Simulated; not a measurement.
GdPd3: Lu on a Pd site

Level of theory: r2SCAN, collinear spin, scalar-relativistic; plane waves to 500 eV (PAW set soft_2), k-mesh 4×4×4 shifted by half a step.

The relaxed host crystal (no gap at this level of theory):

```
CELL_PARAMETERS angstrom
4.11401 0.00000 0.00000
0.00000 4.11401 0.00000
0.00000 0.00000 4.11401
ATOMIC_POSITIONS crystal
Gd 0.00000 0.00000 0.00000
Pd 0.00000 0.50000 0.50000
Pd 0.50000 0.50000 0.00000
Pd 0.50000 0.00000 0.50000
```

Supercell of 16 atoms, rows of the matrix [[-1,1,1],[1,-1,1],[1,1,-1]] times the cell vectors; Lu on a Pd site at (0.000, 0.500, 0.500) in fractions of the cell above. Atoms are relaxed at the host's cell, from a start shaken by 0.03 Å near the defect.

Nearest atoms to the Lu atom: in the perfect crystal Gd 2.91 Å, Gd 2.91 Å, Pd 2.91 Å, Pd 2.91 Å, Gd 2.91 Å, Gd 2.91 Å, Pd 2.91 Å, Pd 2.91 Å; relaxed Pd 2.87 Å, Pd 2.87 Å, Pd 2.87 Å, Pd 2.87 Å, Pd 2.87 Å, Pd 2.87 Å, Pd 2.87 Å, Pd 2.87 Å.

```tsv
charge	moment of the cell (μB)	moment on Lu (μB)	4f electrons on Lu	gap of the cell on the mesh (eV)
0	28.69	0.05	14.0	0.00
```

Formation energy of the neutral defect: 0.85 eV, taking atoms from and to the elements' standard states (no corrections for gases), so it belongs to those chemical potentials alone.

Caveats: Gd without a U keeps its half-filled shell, but its 4f levels lie too near the Fermi level; open f or d shells may hold a state above the lowest; small supercell, so energies and levels can be off by tenths of an eV; one random start near the defect, so other minima are possible.

Wall time of the runs, where recorded: r2SCAN cell relaxation (4 atoms), 29 s; r2SCAN single point (16 atoms), 65 s; r2SCAN relaxation (16 atoms), 20 min. They ran on 8 threads of Arm Neoverse V2. Launch command: `dft run input.yaml --threads 8 --pin off --max-ram 14336MiB --backend cpu --events-out ev --progress --plain --runs-dir out`. The times give a sense of scale, and aren't a controlled comparison. The machines were shared, and the program was a development build.
